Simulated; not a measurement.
**Relaxing an invented Nb₂WS₂ structure**

The calculation used DFT PBE, scalar-relativistic, plane waves, PAW. Cutoff 420 eV, Gaussian smearing, Γ-centred meshes. Cell and atoms relax first on a coarse mesh, the cell is then made exact in the group found at 0.06 to 0.08 Å, and last on a converged mesh; the steps can't lower the symmetry of their start. No spin polarisation.

This trial cell of Nb₂WS₂ was written down by chemical analogy (P4/mbm, No. 127). Its size is a guess.

Space group P4/mbm (No. 127). a = 7.300 Å, b = 7.300 Å, c = 3.470 Å, α = 90.00°, β = 90.00°, γ = 90.00°
```tsv
atom	site	symmetry	x	y	z
Nb	4h	m.2m	0.1810	0.6810	0.5000
W	2a	4/m..	0.0000	0.0000	0.0000
S	4g	m.2m	0.3890	0.8890	0.0000
```

Energies over the elements count from the elements' standard structures at the same level, with no fitted energy shifts.

Question: Which structure results?

Answer: The symmetry stays P4/mbm (No. 127). The volume per atom shrinks by 19.0 %, from 18.5 to 15.0 Å³. The shortest distance goes from 2.29 Å (S–S) to 2.48 Å (Nb–S). Conventional cell: a = 6.739 Å, c = 3.300 Å. Nb has 2 S at 2.48 Å, 4 S at 2.64 Å, 1 Nb at 2.90 Å and 4 W at 3.04 Å; around W lie 4 S at 2.55 Å, 8 Nb at 3.04 Å and 2 W at 3.30 Å; S is surrounded by 2 Nb at 2.48 Å, 2 W at 2.55 Å, 4 Nb at 2.64 Å and 1 S at 2.92 Å.

```cif
data_structure
_symmetry_space_group_name_H-M 'P4/mbm'
_symmetry_Int_Tables_number 127
_cell_length_a 6.7389
_cell_length_b 6.7389
_cell_length_c 3.3001
_cell_angle_alpha 90.000
_cell_angle_beta 90.000
_cell_angle_gamma 90.000
_cell_volume 149.87
loop_
_atom_site_label
_atom_site_type_symbol
_atom_site_symmetry_multiplicity
_atom_site_Wyckoff_symbol
_atom_site_fract_x
_atom_site_fract_y
_atom_site_fract_z
_atom_site_occupancy
Nb1 Nb 4 h 0.15224 0.65224 0.50000 1
W1 W 2 a 0.00000 0.00000 0.00000 1
S1 S 4 g 0.34672 0.84672 0.00000 1
```

Question: How does it come out in energy, and is it a metal?

Answer:

| Quantity | Value |
| --- | --- |
| Formation energy | −0.27 eV/atom |
| Gap on the 6×6×10 mesh of the 10-atom cell | 0 eV (a metal) |

The last run used Gaussian smearing of 0.10 eV. Spin–orbit coupling, which can matter for W, is left out. The reference form of S is held partly by dispersion forces, which this level lacks. A structure relaxed within its symmetry needn't be a true minimum. Another cell of the same search, in I4/mmm, lies 0.32 eV/atom lower, so this cell isn't the stable form at this level.

Wall time of the runs, where recorded: PBE single point (10 atoms), 64 s; PBE cell relaxation (3 runs, 5 to 10 atoms), 93 s to 12 min each. They ran on one thread of Arm Neoverse N1. Launch command: `dft run input.yaml --threads 1 --pin off --max-ram 2560MiB --backend cpu --events-out ev --progress --plain --runs-dir out`. Each time covers all that its run computed. The hosts were shared, and the program was a development build.
